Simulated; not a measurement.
Molecular dynamics on a 2×2×1 supercell (16 atoms) of MgCdTe2 (ordering on wurtzite), relaxed with r2SCAN. Forces come from PBE in a PAW code: a Langevin thermostat at fixed volume, 1300 K, steps of 3 fs. Classical nuclei, no spin polarisation; a few dozen steps show the first response, not equilibrium. The structure comes from a prototype and may be hypothetical.

```yaml
crystal:
  lattice:
    - [9.2139034296, 0.0, 0.0]
    - [-4.6069517148, 7.979474438, 0.0]
    - [0.0, 0.0, 7.5189829984]
  atoms:
    - { symbol: Mg, position: [0.1666666667, 0.3333333333, -0.0026559972] }
    - { symbol: Cd, position: [0.3333333333, 0.1666666667, 0.5019940847] }
    - { symbol: Te, position: [0.1666666667, 0.3333333333, 0.3707501351] }
    - { symbol: Te, position: [0.3333333333, 0.1666666667, 0.8799117776] }
    - { symbol: Mg, position: [0.1666666667, 0.8333333333, -0.0026559972] }
    - { symbol: Cd, position: [0.3333333333, 0.6666666667, 0.5019940847] }
    - { symbol: Te, position: [0.1666666667, 0.8333333333, 0.3707501351] }
    - { symbol: Te, position: [0.3333333333, 0.6666666667, 0.8799117776] }
    - { symbol: Mg, position: [0.6666666667, 0.3333333333, -0.0026559972] }
    - { symbol: Cd, position: [0.8333333333, 0.1666666667, 0.5019940847] }
    - { symbol: Te, position: [0.6666666667, 0.3333333333, 0.3707501351] }
    - { symbol: Te, position: [0.8333333333, 0.1666666667, 0.8799117776] }
    - { symbol: Mg, position: [0.6666666667, 0.8333333333, -0.0026559972] }
    - { symbol: Cd, position: [0.8333333333, 0.6666666667, 0.5019940847] }
    - { symbol: Te, position: [0.6666666667, 0.8333333333, 0.3707501351] }
    - { symbol: Te, position: [0.8333333333, 0.6666666667, 0.8799117776] }
kpoints:
  mp_grid: { grid: [3, 3, 2] }
hamiltonian:
  xc: pbe
scf:
  occupations: { method: fermi_dirac, width: 0.112 }
md:
  ensemble: nvt_langevin
  temperature: 1300
  timestep: 3.0
  n_steps: 20
  initial_velocities: maxwell_boltzmann
  seed: 1300
```

Command: `dft run input.yaml --threads 4 --pin off --max-ram 3686MiB --backend cpu --events-out ev --progress --plain --runs-dir out`.

Q: What wall time did it need on 4 threads of AMD EPYC 9R45 96-Core Processor (Zen 5), on a shared host, load about 0.4 per core, and how much host memory at the peak?

A: About 2 min, with a peak of 2.4 GiB.

| step | t (fs) | T (K) | free energy F from step 0 (meV/atom) | kinetic energy (meV/atom) | largest force (eV/Å) |
| --- | --- | --- | --- | --- | --- |
| 0 | 0 | 1219 | 0.0 | 157.5 | 0.02 |
| 1 | 3 | 1391 | 1.4 | 179.8 | 0.23 |
| 2 | 6 | 1190 | 5.3 | 153.8 | 0.43 |
| 3 | 9 | 1039 | 10.8 | 134.3 | 0.60 |
| 4 | 12 | 1145 | 17.6 | 148.1 | 0.77 |
| 5 | 15 | 999 | 25.7 | 129.1 | 0.95 |
| 6 | 18 | 979 | 34.1 | 126.5 | 1.13 |
| 7 | 21 | 877 | 42.3 | 113.4 | 1.30 |
| 8 | 24 | 675 | 49.4 | 87.2 | 1.42 |
| 9 | 27 | 668 | 55.5 | 86.4 | 1.51 |
| 10 | 30 | 710 | 62.2 | 91.8 | 1.58 |
| 11 | 33 | 589 | 69.1 | 76.1 | 1.64 |
| 12 | 36 | 492 | 74.6 | 63.5 | 1.70 |
| 13 | 39 | 552 | 79.5 | 71.4 | 1.74 |
| 14 | 42 | 547 | 84.0 | 70.7 | 1.77 |
| 15 | 45 | 545 | 87.8 | 70.4 | 1.78 |
| 16 | 48 | 549 | 91.2 | 71.0 | 1.81 |
| 17 | 51 | 521 | 93.8 | 67.3 | 1.85 |
| 18 | 54 | 578 | 95.6 | 74.7 | 1.89 |
| 19 | 57 | 667 | 96.6 | 86.2 | 1.91 |
| 20 | 60 | 766 | 96.7 | 99.0 | 2.03 |

The temperature starts at 1219 K, is lowest at step 12 (492 K, 36 fs) and ends at 766 K. The thermostat hasn't had time to restore it. The atoms start on their lattice sites with kinetic energy alone, so much of it first passes into potential energy. By the last step the atoms have moved 0.21 Å in the root mean square, the drift of the whole cell taken out, 0.38 Å at most.

Positions (Å) and forces (eV/Å) at step 20:
```
Mg  -0.344   2.796   0.142     0.612  -0.543  -0.064
Cd   2.372   1.207   3.637     0.548  -0.317   0.770
Te   0.186   2.612   2.980    -0.932   0.341  -0.988
Te   2.437   1.451   6.556    -1.652  -1.171  -0.157
Mg  -2.318   6.564   0.073    -0.153   0.380  -1.087
Cd  -0.077   5.243   3.827     0.524   0.326  -0.447
Te  -2.312   6.519   2.749    -0.037   0.093   0.297
Te   0.053   5.279   6.551    -0.893   0.018   0.488
Mg   4.506   2.665  -0.046     0.713   0.233   0.069
Cd   6.969   1.487   3.840    -0.110  -0.035  -1.223
Te   4.563   2.618   2.679     0.442   0.192   0.169
Te   6.763   1.443   6.434     0.236  -0.545   1.805
Mg   2.144   6.488   0.120     0.627   0.748  -0.260
Cd   4.734   5.182   3.838    -0.717   0.140  -0.702
Te   2.165   6.839   2.797     0.352  -0.643   0.348
Te   4.418   5.218   6.498     0.440   0.783   0.981
```
